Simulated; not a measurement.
Crystal: TiTe.

```
Ti Te
1.0
     0.00000    3.05007    3.05007
     3.05007    0.00000    3.05007
     3.05007    3.05007    0.00000
Ti Te
1 1
Cartesian
  3.0501 3.0501 3.0501
  0.0000 0.0000 0.0000
```

The cell comes from a database or a generator and needn't be the stable form of this composition.

Base run:

```yaml
Program: an electronic-structure code
Functional: PBE
Potentials_or_basis: built-in PAW
Cutoff: "420 eV (not typed: the program's choice for these potentials)"
k_mesh: 8 × 8 × 8
Occupations: fermi-dirac, width 0.05 eV
Spin: no spin polarisation
Hubbard_terms: Ti d U = 2 eV
```

Its results: band gap on the k mesh none (metal or under the smearing width); pressure -9.3 GPa.

**Question.** After a change of settings the same cell gave: band gap on the k mesh none (metal or under the smearing width); pressure -7.6 GPa. Which change was it?
A. hubbard terms from Ti d U = 2 eV to Ti d U = 4 eV
B. hubbard terms from Ti d U = 2 eV to none; hubbard projectors from ortho-atomic (the default) to none
C. hubbard terms from Ti d U = 2 eV to Ti d U = 3 eV

**Answer.** A.

Caveats: U without spin polarisation on a metal has little footing; the U is typed as a test and isn't derived for this compound.

Wall times with 2 atoms in the input: PBE single point, 1.1 s; PBE+U single point (6 runs), 1.8 to 2.1 s each. They ran on 2 threads of Arm Neoverse V2. Launch command: `dft run input.yaml --threads 2 --pin off --max-ram 5632MiB --backend cpu --events-out ev --progress --plain --runs-dir out`. This isn't a like-for-like benchmark. The hosts were shared, and the program was a development build.
